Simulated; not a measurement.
This input for fluorite-structured PbI2 was spoiled on purpose:

```yaml
crystal:
  lattice:
    - [0.0, 3.9826003318, 3.9826003318]
    - [3.9826003318, 0.0, 3.9826003318]
    - [3.9826003318, 3.9826003318, 0.0]
  atoms:
    - { symbol: Pb, position: [0.0, 0.0, 0.0] }
    - { symbol: I, position: [0.25, 0.25, 0.25] }
    - { symbol: I, position: [0.75, 0.75, 0.75] }
basis:
  ecutwfc: 420
  ecutrho_ratio: 4
kpoints:
  mp_grid: { grid: [8, 8, 8] }
hamiltonian:
  xc: pbe
scf:
  occupations: { method: gaussian, width: 0.05 }
  max_iter: 100
output:
  forces: true
  stress: true
magnetization:
  spin_polarized: 2.5
```

Launched as:
```sh
dft run input.yaml --threads 2 --pin off --max-ram 2662MiB --backend cpu --events-out ev --progress --plain --runs-dir out
```

Q: What is wrong with it?

A: A value of the wrong type. Against the sound input: magnetization.spin_polarized: 2.5 (the cap on iterations is only a precaution).

What the program printed:

```
Error: YAML parse error: error: line 24 column 19: invalid boolean (strict mode expects true/false)
  --> <input>:24:19
   |
```

The input was refused before any iteration. It ran for 0.04 s on 2 threads of Arm Neoverse N1, on a shared host, peak memory 0.022 GiB. The run before the change (PBE, 420 eV, 8×8×8 mesh) gave:

```tsv
run	P (GPa)	gap on the mesh (eV)	cell moment (μB)	largest force component (eV/Å)
sound	0.0	1.68	–	0.000
```

This is a trial structure; measured cells of the compound in the Crystallography Open Database are in space groups P-3m1, R-3m, P63mc.

Of that run: Semilocal functionals underestimate band gaps, commonly by a third or more.
